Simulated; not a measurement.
input.yaml

```yaml
crystal:
  lattice:
    - [6.0938689268, 0.0, 0.0]
    - [-3.0469344634, 5.2774452979, 0.0]
    - [0.0, 0.0, 9.36568597]
  atoms:
    - { symbol: Hg, position: [0.3333333333, 0.6666666667, 0.25] }
    - { symbol: Hg, position: [0.6666666667, 0.3333333333, 0.75] }
hamiltonian:
  xc: blyp
  pseudopotentials:
    kind: paw
    paw:
      Hg: "pseudopotentials/Hg.paw"
basis:
  ecutwfc: 420
  fft_grid_basis: typed
kpoints:
  mp_grid: { grid: [7, 7, 4], shift: [0, 0, 0] }
magnetization:
  spin_polarized: false
scf:
  occupations: { method: fermi_dirac, width: 0.1 }
  lower_state_search: "off"
output:
  stress: true
```

Output

```
Engine: dft, aarch64-unknown-linux-gnu
Pseudopotentials: kind: paw
Pseudopotential: Hg, paw, valence charge 20, recommended cutoff 420 eV (normal) 
Functional definition: BLYP
  parameter beta = 0.0042
  parameter a = 0.04918
  parameter b = 0.132
  parameter c = 0.2533
  parameter d = 0.349
  exchange = b88_x(beta = beta)
  correlation = lyp_c(a = a, b = b, c = c, d = d)
Crystal: 2 atoms, lattice volume = 301.201 Å³
Basis set: ecut = 420 eV, 5893 PW (Γ), exchange–correlation on 90×90×128 points (8 copies of the dense FFT grid, shifted against one another)
Bands: 24, of which v1, the nominal top of the filled ones, is band 20 counted from 1 (19 counted from 0)
Symmetry: 24 space group operations
Space group: P63/mmc (ITA 194), of the structure as read, at distance tolerance 6.7e-5 Å
k-points: 24 of 196
Non-local potential: Hg, projectors of the file, l = 0: 3, l = 1: 2, l = 2: 2, l = 3: 1
PAW form: soft (Blöchl's): semilocal exchange-correlation on the pseudo side does not see the compensation charge
PAW frozen core: Hg, regenerated for the run's functional, and the local potential with it (the file was generated under x = pbe(κ = 0.804, μ = 0.2195149727645171), c = pbe(β = 0.06672455060314922))
PAW one-centre angular grid: Hg, 590 points (default); XC on 64 Gauss nodes
Initial density: superposition of atomic densities (neutral atoms: chi_scale 0, normalization atom), corrected by the library's trained network
Initial wavefunctions: pseudopotential atomic-orbital guess
Functional: x = b88, c = lyp
SCF iter   1: F=—  HF=-27682.353586 eV  |F-HF|=—  |Δ(HF+E_count)|=         —  Δρ=2.21e-3  dr2=2.09e-2  ethr=1.77e-3  ⟨swp⟩=5.0  Hψ=2414  notcnv=0
SCF iter   2: F=—  HF=-27682.346669 eV  |F-HF|=—  |Δ(HF+E_count)|=   6.92e-3  Δρ=5.01e-4  dr2=8.16e-4  ethr=5.22e-5  ⟨swp⟩=2.0  Hψ=1056  notcnv=0
SCF iter   3: F=—  HF=-27682.346289 eV  |F-HF|=—  |Δ(HF+E_count)|=   3.80e-4  Δρ=2.17e-4  dr2=1.37e-4  ethr=2.04e-6  ⟨swp⟩=3.0  Hψ=1008  notcnv=0
SCF iter   4: F=—  HF=-27682.346225 eV  |F-HF|=—  |Δ(HF+E_count)|=   6.43e-5  Δρ=3.83e-5  dr2=3.55e-6  ethr=3.42e-7  ⟨swp⟩=2.0  Hψ=864  notcnv=0
SCF iter   5: F=—  HF=-27682.346338 eV  |F-HF|=—  |Δ(HF+E_count)|=   1.13e-4  Δρ=7.09e-6  dr2=1.24e-7  ethr=8.88e-9  ⟨swp⟩=2.0  Hψ=864  notcnv=0
SCF iter   6: F=-27682.346338 eV  HF=-27682.346338 eV  |F-HF|=1.41e-9  |Δ(HF+E_count)|=   1.66e-8  Δρ=4.96e-7  dr2=6.95e-10  ethr=2.50e-10  ⟨swp⟩=4.0  Hψ=1891  notcnv=0
SCF 1 converged in 6 iterations: F = -27682.346338 eV  dr2 = 6.95e-10
SCF converged after 6 iterations
Free energy (F): -27682.346338 eV
Harris-Foulkes:  -27682.346338 eV  (|F-HF|=1.41e-9)
Internal energy: -27682.346338 eV  (E = F + TS)
E sigma→0 (E₀):  -27682.346338 eV
Fermi energy:    -1.214673 eV
--- Per-component energies (eV) ---
  E_band       = -1369.572185
  E_kinetic    = 1210.043181
  E_local      = -9720.039861  (includes V_loc(G=0)·N_el)
  E_nonlocal   = 139.681374
  E_hartree    = 4200.350285
  E_xc         = -434.384161
  E_vxc        = -514.259635  (∫ρ·V_xc dr)
  E_paw        = -19953.142097  (= ΣΔE_a)
  E_vpaw       = -885.697933  (= ΣTr[D̂ρ^β])
  E_aug_tail   = 0.001783  (compensation charges beyond the density's cutoff)
  E_ewald      = -3125.157262
  E_core_change = 0.300419  (= ΣΔE_core)
  E_smearing   = -0.000000  (= −TS)
  E_closure    = -0.000000  (closes the sum)
  Σ components = -27682.346338   (vs F -27682.346338, Δ=0.00e0)
--- Stress (GPa, compression-positive) ---
        0.038990      -0.000000       0.000000
        0.000000       0.038990       0.000000
        0.000000       0.000000       0.040846
  P = ⅓ Tr σ = 0.0396 GPa (0.396 kbar)
```

Timing: the BLYP equation of state behind this (2 atoms in its input) took 2.7 s of wall time on 2 threads (processor not recorded). The program was a development build.
